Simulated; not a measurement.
Migration: Li started in the widest void in zincblende HgS, 65 atoms, charge +1

Theory: DFT, PBEsol, PAW, plane waves.

Command:

```sh
dft run in.yaml --threads 8 --pin off --max-ram 118750MiB --runs-dir r --events-out ev --progress --plain --backend cuda --devices 0, --max-vram 170GiB
```

The input less its lattice and atoms:

```yaml
crystal:
  symmetry: { detect: false }
kpoints:
  mp_grid: { grid: [1, 1, 1], shift: [0.25, 0.25, 0.25] }
hamiltonian:
  xc: pbesol
total_charge: 1
scf:
  occupations: { method: fermi_dirac, width: 0.01 }
neb:
  images: 5
  f_tol: 0.06
  max_iterations: 90
  relax_end_points: true
```

First end, relaxed:

```
Hg S Li
1.0
    11.75409    0.00000    0.00000
     0.00000   11.75409    0.00000
     0.00000    0.00000   11.75409
Hg S Li
32 32 1
Direct
  0.00130 0.00083 0.00130
  0.99755 0.99724 0.49590
  0.99755 0.49556 0.99758
  0.00450 0.49888 0.49928
  0.49592 0.99743 0.99747
  0.49913 0.00448 0.49918
  0.49926 0.49892 0.00431
  0.51263 0.51243 0.51192
  0.25193 0.25215 0.00511
  0.23655 0.23714 0.51796
  0.25384 0.75366 0.99747
  0.25104 0.74798 0.50042
  0.75368 0.25391 0.99738
  0.74778 0.25126 0.50031
  0.74978 0.74982 0.00060
  0.75296 0.75315 0.49719
  0.25254 0.00456 0.25237
  0.25465 0.99640 0.75427
  0.23801 0.51700 0.23730
  0.25168 0.49972 0.74781
  0.75415 0.99661 0.25446
  0.75032 0.00002 0.75005
  0.74827 0.49982 0.25123
  0.75334 0.49640 0.75334
  0.00469 0.25201 0.25274
  0.99654 0.25412 0.75472
  0.99640 0.75376 0.25489
  0.00007 0.74970 0.75056
  0.51669 0.23746 0.23800
  0.49978 0.25119 0.74819
  0.49991 0.74802 0.25161
  0.49642 0.75311 0.75395
  0.12487 0.12478 0.12539
  0.11590 0.11578 0.63307
  0.11599 0.63199 0.11690
  0.12481 0.62440 0.62495
  0.63191 0.11621 0.11699
  0.62450 0.12475 0.62496
  0.62437 0.62437 0.12532
  0.63125 0.63130 0.63204
  0.37483 0.37472 0.13365
  0.37456 0.37429 0.61760
  0.37414 0.87452 0.12739
  0.37500 0.87471 0.62246
  0.87473 0.37384 0.12749
  0.87501 0.37462 0.62254
  0.87447 0.87427 0.12384
  0.87470 0.87434 0.62514
  0.37447 0.13356 0.37544
  0.37397 0.12720 0.87501
  0.37437 0.61777 0.37489
  0.37456 0.62206 0.87539
  0.87450 0.12710 0.37458
  0.87427 0.12332 0.87507
  0.87467 0.62201 0.37544
  0.87439 0.62463 0.87505
  0.13365 0.37469 0.37515
  0.12733 0.37408 0.87479
  0.12725 0.87451 0.37430
  0.12357 0.87426 0.87477
  0.61789 0.37447 0.37474
  0.62224 0.37458 0.87515
  0.62221 0.87481 0.37521
  0.62491 0.87454 0.87486
  0.37118 0.37161 0.37324
```

The last end differs by the jump below and was relaxed too.

Atom 65 (Li) jumps. The converged band:

```csv
image,path length (Å),energy (eV),x of the mover (Å),y (Å),z (Å)
0,0.00,0.000,4.363,4.368,4.387
1,0.35,0.004,4.225,4.225,4.235
2,0.69,0.017,4.050,4.049,4.056
3,1.04,0.025,3.857,3.856,3.862
4,1.62,-0.020,3.536,3.535,3.541
5,2.20,-0.150,3.223,3.222,3.228
6,2.78,-0.236,2.973,2.969,2.971
```

Highest image (3):

```xyz
65
Lattice="11.7541 0.0000 0.0000 0.0000 11.7541 0.0000 0.0000 0.0000 11.7541" Properties=species:S:1:pos:R:3 pbc="T T T"
Hg    0.0162    0.0143    0.0195
Hg   11.6953   11.6935    5.8156
Hg   11.6954    5.8105   11.6975
Hg    0.0461    5.9001    5.9048
Hg    5.8125   11.6934   11.6974
Hg    5.9012    0.0448    5.9049
Hg    5.9021    5.8998    0.0490
Hg    5.8741    5.8720    5.8748
Hg    2.9720    2.9728    0.0733
Hg    2.8030    2.8095    6.1905
Hg    2.9689    8.8633   11.7173
Hg    2.9436    8.8331    5.8890
Hg    8.8628    2.9697   11.7174
Hg    8.8330    2.9445    5.8893
Hg    8.8093    8.8097   11.7429
Hg    8.7960    8.7968    5.8695
Hg    2.9755    0.0665    2.9771
Hg    2.9726   11.7099    8.8678
Hg    2.8119    6.1842    2.8080
Hg    2.9479    5.8817    8.8368
Hg    8.8657   11.7096    2.9752
Hg    8.8120   11.7355    8.8140
Hg    8.8356    5.8818    2.9485
Hg    8.7990    5.8614    8.8019
Hg    0.0672    2.9722    2.9797
Hg   11.7104    2.9694    8.8706
Hg   11.7103    8.8626    2.9778
Hg   11.7361    8.8090    8.8166
Hg    6.1844    2.8035    2.8151
Hg    5.8820    2.9444    8.8389
Hg    5.8826    8.8332    2.9512
Hg    5.8619    8.7963    8.8043
S     1.4680    1.4671    1.4738
S     1.3340    1.3329    7.4277
S     1.3334    7.4208    1.3400
S     1.4892    7.3507    7.3576
S     7.4218    1.3328    1.3398
S     7.3516    1.4883    7.3574
S     7.3514    7.3507    1.4952
S     7.3158    7.3150    7.3223
S     4.4155    4.4127    1.5638
S     4.3889    4.3868    7.3314
S     4.3800   10.2805    1.4893
S     4.4115   10.2934    7.3283
S    10.2827    4.3778    1.4894
S    10.2959    4.4094    7.3287
S    10.2719   10.2694    1.4379
S    10.2514   10.2492    7.3312
S     4.4135    1.5583    4.4204
S     4.3786    1.4846   10.2870
S     4.3874    7.3278    4.3934
S     4.4097    7.3228   10.3009
S    10.2811    1.4844    4.3847
S    10.2702    1.4321   10.2766
S    10.2938    7.3228    4.4166
S    10.2497    7.3260   10.2560
S     1.5593    4.4143    4.4184
S     1.4863    4.3784   10.2855
S     1.4860   10.2809    4.3833
S     1.4337   10.2702   10.2750
S     7.3294    4.3868    4.3921
S     7.3241    4.4094   10.2992
S     7.3244   10.2942    4.4154
S     7.3277   10.2494   10.2546
Li    3.8572    3.8563    3.8624
```

What are the barriers forward and back?

0.025 eV forward and 0.261 eV back, at the single k point (¼, ¼, ¼) without its symmetry partners and without charge corrections. The two differ because the ends are different sites or relaxed into different distortions; from the lower end the barrier is the larger one. The one k point singles out an axis, so the ends can be distorted along it and jumps that symmetry makes equal can differ. The highest image climbed; that it is a first-order saddle isn't proved.

Time: 28 s of wall time on one NVIDIA GB200 with 8 processor threads, on a host shared with other runs; peak host memory 3.1 GiB.
